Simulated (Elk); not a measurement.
# Core levels through a slab: Zr (100), 5 layers

The slab, cut from the bcc crystal, was relaxed on PAW files and then solved with all electrons (bulk row: 9×9×9 mesh):

```xyz
5
Lattice="3.5778 0.0000 0.0000 0.0000 3.5778 0.0000 0.0000 0.0000 20.1557" Properties=species:S:1:pos:R:3 pbc="T T T"
Zr    0.0000    0.0000    6.6115
Zr    1.7889    1.7889    8.3133
Zr    0.0000    0.0000   10.0778
Zr    1.7889    1.7889   11.8424
Zr    0.0000    0.0000   13.5442
```

Level of theory: DFT with PBE, scalar-relativistic, in Elk 11.2.3 (with local patches); a Γ-centred 9×9×1 k mesh, Fermi–Dirac smearing of 0.1 eV, R·Kmax = 7, lmax = 8, sphere radii Zr 2.60 bohr, no spin polarisation. all-electron APW+lo with Dirac cores.

Elk's basis wasn't converged run by run.

Kohn–Sham Zr 3d5/2 levels count as depth below the Fermi level.

```
atom  height (Å)  level (eV)  sphere charge (e)
 Zr1        0.00           ?             37.841
 Zr2        1.70      167.23             38.014
 Zr3        3.47      167.28             38.002
bulk           –      167.38             37.987
```

**Question.** Give the missing entry: row "Zr1", column "level (eV)".

**Answer.** 168.23.

**Question.** What work function follows from the Coulomb potential in the vacuum?

**Answer.** 3.27 eV.

**Question.** With half a 3d5/2 hole on the outer or on the middle atom of every cell, what is the shift of the outer atom?

**Answer.** +0.80 eV (transition-state eigenvalues; 177.84 against 177.04 eV), where the ground-state levels alone give +0.95 eV. The difference, -0.15 eV, is the final state's part, for a whole layer of holes. The hole is shared by both spins, which puts the absolute values above those of a spin-polarised hole, and the one-sided hole has no dipole correction.

Run times: 4 timed runs behind this (inputs of 2 to 5 atoms) needed 3.2 to 83 s of wall time each, on 2 threads of Intel Xeon 6975P-C (Granite Rapids). Launch command: `OMP_NUM_THREADS=2 elk`. The hosts were shared with other jobs, which can slow a run.
